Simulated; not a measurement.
# Be started on an Al site in wurtzite AlN, 96 atoms, charge +1

Level of theory: DFT, PBEsol, PAW, plane waves.

Command:

```sh
dft run in.yaml --threads 8 --pin off --max-ram 118750MiB --runs-dir r --events-out ev --progress --plain --backend cuda --devices 0, --max-vram 170GiB
```

The input less its lattice and atoms (starting moments on atoms near the defect: 2 μB in all):

```yaml
crystal:
  symmetry: { detect: false }
kpoints:
  mp_grid: { grid: [1, 1, 1], shift: [0.25, 0.25, 0.25] }
hamiltonian:
  xc: pbesol
total_charge: 1
magnetization:
  spin_polarized: true
scf:
  occupations: { method: fermi_dirac, width: 0.01 }
relax:
  f_tol: 0.03
  max_steps: 80
  escape_saddle: false
  adjacent_minimum: "off"
output:
  forces: true
  eigenvalues: true
  populations: true
  charged_corrections: { epsilon: 8.5 }
```

Start:

```xyz
96
Lattice="9.3414 0.0000 0.0000 0.0000 10.7866 0.0000 0.0000 0.0000 9.9671" Properties=species:S:1:pos:R:3 pbc="T T T"
Al    1.5595    0.8746    2.5351
Al    1.5547    0.9030    7.4485
Al    0.0325    3.5984    2.4738
Al    9.3373    3.5839    7.4553
Al    4.6646    0.9144    2.4859
Al    4.6518    0.8705    7.4696
Al    3.0948    3.5921    2.4994
Al    3.0908    3.6266    7.4536
Al    1.5554    6.2630    2.4354
Al    1.5670    6.2744    7.4740
Al    0.0253    8.9815    2.4973
Al    9.3196    8.9950    7.4538
Al    7.7898    0.9275    2.4615
Al    7.7566    0.8968    7.4595
Al    6.1801    3.5876    2.4936
Al    6.2073    3.5776    7.4719
Al    4.6911    6.3111    2.4769
Al    4.6498    6.3387    7.4575
Al    3.1089    8.9711    2.4602
Al    3.0957    8.9815    7.5173
Al    7.7672    6.3195    2.4873
Al    7.7949    6.3150    7.4707
Al    6.2241    9.0009    2.4497
Al    6.2213    8.9909    7.4469
Al    9.3356    1.7929    4.9748
Al    9.3310    1.7680    9.9617
Al    3.1263    1.7859    4.9555
Al    3.0910    1.8032    9.9286
Al    1.5310    4.4721    4.9830
Al    1.5543    4.5165    9.9494
Al    9.3337    7.2156    4.9785
Al    9.3104    7.1896    9.9223
Al    6.2518    1.7904    4.9633
Al    6.1855    1.8032    9.9499
Al    4.6653    4.4846    9.9385
Al    3.1338    7.2022    4.9591
Al    3.1183    7.1916    9.9430
Al    1.5514    9.9126    4.9910
Al    1.5514    9.8922    9.9319
Al    7.7734    4.4916    4.9794
Al    7.7830    4.4800    9.9437
Al    6.2289    7.2121    4.9605
Al    6.2501    7.1683    9.9479
Al    4.7029    9.8515    4.9462
Al    4.6583    9.9026    9.9310
Al    7.7943    9.8889    4.9865
Al    7.7687    9.9150    0.0282
N     0.0094    1.7893    1.8756
N     9.3357    1.7958    6.8592
N     3.1123    1.7918    1.8742
N     3.1014    1.8022    6.8715
N     1.5550    4.4883    1.8937
N     1.5836    4.4892    6.8906
N     9.3378    7.1579    1.8800
N     0.0293    7.1730    6.9178
N     6.2233    1.7822    1.8828
N     6.2210    1.8115    6.8987
N     4.6287    4.4914    1.9225
N     4.6558    4.4717    6.8521
N     3.0912    7.2045    1.8780
N     3.1044    7.2464    6.8277
N     1.5996    9.9046    1.8793
N     1.5848    9.8542    6.8480
N     7.7556    4.5103    1.8898
N     7.7652    4.4779    6.8962
N     6.2254    7.1816    1.9033
N     6.2066    7.1830    6.8838
N     4.6857    9.9088    1.8740
N     4.6603    9.8580    6.8889
N     7.7527    9.8916    1.8822
N     7.7765    9.8716    6.8879
N     1.5599    0.8991    4.3544
N     1.5613    0.8738    9.3614
N     0.0205    3.5729    4.3289
N     0.0446    3.5710    9.3434
N     4.6457    0.9211    4.3827
N     4.6855    0.8826    9.3390
N     3.0953    3.6132    4.3693
N     3.1177    3.5836    9.3488
N     1.5454    6.3089    4.3555
N     1.5329    6.3128    9.3526
N     9.3016    8.9955    4.3842
N     9.3399    8.9607    9.3534
N     7.7744    0.8853    4.3855
N     7.7840    0.8912    9.3280
N     6.2445    3.5993    4.3845
N     6.2045    3.6317    9.3792
N     4.6613    6.2886    4.3508
N     4.6470    6.2980    9.3819
N     3.1238    8.9629    4.3995
N     3.1004    8.9934    9.3840
N     7.7805    6.3078    4.3523
N     7.7890    6.2865    9.3669
N     6.2067    8.9815    4.3773
N     6.2287    8.9988    9.3557
Be    4.6735    4.5139    4.9894
```

Steps:

| step | energy less the first (eV) | largest force component (eV/Å) |
| --- | --- | --- |
| start | 0.000 | 1.568 |
| 1 | -0.922 | 0.880 |
| 2 | -1.308 | 0.128 |
| 3 | -1.316 | 0.146 |
| 4 | -1.322 | 0.027 |

End:

```
Al N Be
1.0
     9.34145    0.00000    0.00000
     0.00000   10.78657    0.00000
     0.00000    0.00000    9.96706
Al N Be
47 48 1
Direct
  0.16635 0.08349 0.24857
  0.16613 0.08323 0.74851
  0.99928 0.33296 0.24856
  0.99954 0.33310 0.74845
  0.49934 0.08317 0.24823
  0.49936 0.08316 0.74863
  0.33463 0.33427 0.25123
  0.33369 0.33338 0.74391
  0.16638 0.58323 0.24794
  0.16648 0.58330 0.74837
  0.99977 0.83368 0.24849
  0.99979 0.83372 0.74861
  0.83248 0.08371 0.24867
  0.83280 0.08337 0.74868
  0.66366 0.33463 0.25065
  0.66579 0.33398 0.74466
  0.49982 0.58086 0.25081
  0.50054 0.58253 0.74419
  0.33343 0.83276 0.24829
  0.33315 0.83317 0.74834
  0.83321 0.58342 0.24818
  0.83353 0.58357 0.74856
  0.66610 0.83284 0.24854
  0.66655 0.83335 0.74848
  0.99894 0.16683 0.49885
  0.99956 0.16646 0.99873
  0.33398 0.16863 0.49818
  0.33282 0.16706 0.99811
  0.16777 0.41683 0.49789
  0.16658 0.41638 0.99790
  0.99948 0.66710 0.49843
  0.99976 0.66688 0.99826
  0.66312 0.16834 0.49891
  0.66591 0.16716 0.99810
  0.49928 0.41649 0.99626
  0.33363 0.66348 0.49814
  0.33356 0.66601 0.99773
  0.16672 0.91654 0.49867
  0.16652 0.91652 0.99851
  0.83013 0.41754 0.49871
  0.83235 0.41649 0.99806
  0.66500 0.66364 0.49830
  0.66591 0.66619 0.99789
  0.49935 0.91563 0.49855
  0.49968 0.91634 0.99845
  0.83190 0.91647 0.49861
  0.83284 0.91655 0.99874
  0.99945 0.16647 0.18972
  0.99944 0.16660 0.68979
  0.33296 0.16773 0.19001
  0.33280 0.16616 0.68925
  0.16692 0.41617 0.18985
  0.16591 0.41680 0.68904
  0.99985 0.66692 0.18924
  0.00006 0.66705 0.68950
  0.66580 0.16773 0.19016
  0.66597 0.16643 0.68971
  0.49920 0.41653 0.18696
  0.50000 0.41654 0.68471
  0.33406 0.66584 0.18968
  0.33299 0.66657 0.68910
  0.16677 0.91670 0.18967
  0.16651 0.91670 0.68955
  0.83212 0.41630 0.19012
  0.83373 0.41707 0.68962
  0.66556 0.66594 0.18985
  0.66729 0.66702 0.68939
  0.49972 0.91666 0.18953
  0.49969 0.91665 0.68967
  0.83266 0.91680 0.18990
  0.83292 0.91692 0.68950
  0.16675 0.08410 0.43974
  0.16641 0.08340 0.93965
  0.99926 0.33372 0.43969
  0.99966 0.33334 0.93981
  0.49899 0.08267 0.43928
  0.49944 0.08340 0.93991
  0.33972 0.33700 0.44290
  0.33326 0.33348 0.93685
  0.16589 0.58337 0.43881
  0.16650 0.58319 0.93964
  0.99958 0.83412 0.43947
  0.99966 0.83362 0.93957
  0.83138 0.08436 0.43985
  0.83262 0.08351 0.93988
  0.66104 0.33644 0.44262
  0.66611 0.33358 0.93746
  0.50009 0.57637 0.44250
  0.49990 0.58285 0.93700
  0.33324 0.83172 0.43941
  0.33310 0.83296 0.93959
  0.83369 0.58374 0.43900
  0.83319 0.58331 0.93985
  0.66572 0.83196 0.43959
  0.66632 0.83314 0.93968
  0.49331 0.41657 0.49723
```

Self-consistency was reached.

Time: 6.1 s of wall time on one NVIDIA GB200 with 8 processor threads, on a host shared with other runs; peak host memory 2 GiB.

Problem. How much energy did the relaxation gain, and which atom moved most?

Solution. 1.32 eV in 4 steps, from a start with small random displacements; atom 88 (N) moved 0.09 Å, the median atom 0.03 Å (drift of the whole cell removed).

The moment started at 2 μB and ended at 1.7 μB; no other spin state is shown. The one k point has no symmetry partners, which can distort the end along one axis.
